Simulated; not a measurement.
Trial structures of Si3C2: starts and ends

Level of theory: DFT PBE, scalar-relativistic, plane waves, PAW. All cells share a 420 eV cutoff and Γ-centred k meshes spaced at most about 0.3 Å⁻¹ (about 0.25 or finer for metals, 2π included). No spin polarisation in the final relaxations.

Each guess was relaxed in cell and atoms at zero pressure, within the symmetry of its start. All energies are static (0 K, no zero-point motion). Coordination counts C atoms around Si (those within 1.25 times the shortest such distance or 1.15 times the sum of covalent radii; the shortest distance is added where it is long for a bond; a slash parts the counts of unlike sites).

```
guess    made from  start group  V start (Å³/atom)  end group  V end (Å³/atom)  coordination at the end  gap on mesh (eV)  E over the lowest end (meV/atom)
    1  random cell       P6/mmm               16.3          ?                ?                        ?                 ?                                 ?
    2  Er2Si3 type         Pmm2               15.4       Pmm2             10.6                 Si 2/4/6                 0                               251
    3  random cell        P-62m               16.9      P-62m             10.9                     Si 4                 0                               394
    4  Mg3As2 type        P-3m1               15.3      P-3m1             13.4        Si 3/6 from 3.2 Å                 0                                 0
```

Guess 1 as it starts:

```
CELL_PARAMETERS angstrom
4.65672 0.00000 0.00000
-2.32836 4.03284 0.00000
0.00000 0.00000 4.34303
ATOMIC_POSITIONS crystal
Si 0.50000 0.00000 0.50000
Si 0.00000 0.50000 0.50000
Si 0.50000 0.50000 0.50000
C 0.33333 0.66667 0.50000
C 0.66667 0.33333 0.50000
```

Problem. Predict the end of this guess and its energy over the lowest end.

Solution. It ends in space group P6/mmm (No. 191), with a = 6.652 Å, c = 2.376 Å, 18.2 Å³/atom and no gap. It lies 0.82 eV/atom over the lowest end, above guess 3 and so the highest of the set. Counting C atoms around Si, this end has Si 2 and the lowest (guess 4) has Si 3/6 from 3.2 Å. This end holds Si–Si chains (shortest 2.38 Å); in the lowest (guess 4) the shortest Si–Si distance is 3.10 Å.

```yaml
crystal:
  lattice:
    - [6.65186, 0.00000, 0.00000]
    - [-3.32593, 5.76068, 0.00000]
    - [0.00000, 0.00000, 2.37636]
  atoms:
    - { symbol: Si, position: [0.50000, 0.00000, 0.50000] }
    - { symbol: Si, position: [0.00000, 0.50000, 0.50000] }
    - { symbol: Si, position: [0.50000, 0.50000, 0.50000] }
    - { symbol: C, position: [0.33333, 0.66667, 0.50000] }
    - { symbol: C, position: [0.66667, 0.33333, 0.50000] }
```

The zero of energy is the elements' standard structures at the same level; no fitted shifts are applied.

Problem. Is the lowest end bound against the elements?

Solution. No: its formation energy is +0.58 eV/atom. The separate elements lie lower, so it is unstable against them.

Weakly bound directions are ill-defined at this level, which has no dispersion term (P-3m1), and this can change margins and order among such cells. The reference form of C is held partly by dispersion forces, which this level lacks. Cells relaxed within their symmetry can be saddle points. A lower structure may well exist outside this small set. Some types were kept out of the candidates beforehand, so the set may lack a known form.

Run times: 4 of the runs behind this (PBE cell relaxation; inputs of 5 atoms) took 51 s to 5.4 min of wall time each, on one thread of Arm Neoverse N1. Launch command: `dft run input.yaml --threads 1 --pin off --max-ram 2560MiB --backend cpu --events-out ev --progress --plain --runs-dir out`. The hosts were shared, and the program was a development build.
